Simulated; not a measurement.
# Structures of CdSi₃: which is lowest?

Plane-wave DFT with scalar-relativistic PAW potentials, cutoff 420 eV, Γ-centred meshes chosen by cell and gap, Gaussian smearing with energies taken to zero width. Every cell was relaxed (cell and atoms) in a run of its own, within the symmetry of its start. Functional: PBE.

Relaxed structures (starts from databases or built by putting these elements on another compound's sites):
A. R-3c, 8 atoms in the computed cell, a = 6.450 Å, c = 12.065 Å; sites (symmetry × multiplicity) Cd -3. × 6, Si .2 × 18; start: built
B. P4/mmm, 4 atoms in the computed cell, a = 4.173 Å, c = 4.043 Å; sites (symmetry × multiplicity) Cd 4/mmm × 1, Si 4/mmm × 1 + mmm. × 2; start: built
C. Fm-3m, 4 atoms in the computed cell, a = 6.544 Å; sites (symmetry × multiplicity) Cd m-3m × 4, Si -43m × 8 + m-3m × 4; start: built
D. I4/mmm, 4 atoms in the computed cell, a = 3.909 Å, c = 9.269 Å; sites (symmetry × multiplicity) Cd 4/mmm × 2, Si -4m2 × 4 + 4/mmm × 2; start: built

Problem. Rank them by energy. Could pressure change the order?

Solution.
| structure | group | E − E(lowest) (meV/atom) | V (Å³/atom) | gap on mesh (eV) |
| --- | --- | --- | --- | --- |
| A | R-3c | 0.0 | 18.11 | 0.00 |
| D | I4/mmm | 60 | 17.70 | 0.00 |
| B | P4/mmm | 63 | 17.60 | 0.00 |
| C | Fm-3m | 72 | 17.52 | 0.00 |

A is lowest, 60 meV/atom under D. C is denser by 0.59 Å³/atom, so pressure favours it: ΔE/ΔV, with ΔE in eV and 1 eV/Å³ = 160.2 GPa, gives about 20 GPa for equal enthalpy if both cells were rigid; at such pressures compression changes ΔV much, so this is a scale only. Other structures may lie lower than all of these, and vibrations aren't counted.

Timing: 4 timed runs behind this (PBE cell relaxation; inputs of 4 to 8 atoms) needed 13 s to 5.6 min of wall time each, on one thread of Arm Neoverse V1 or Intel Xeon 6975P-C (Granite Rapids). Launch command: `dft run input.yaml --threads 1 --pin off --max-ram 2560MiB --backend cpu --events-out ev --progress --plain --runs-dir out`. The hosts were shared, and the program was a development build.
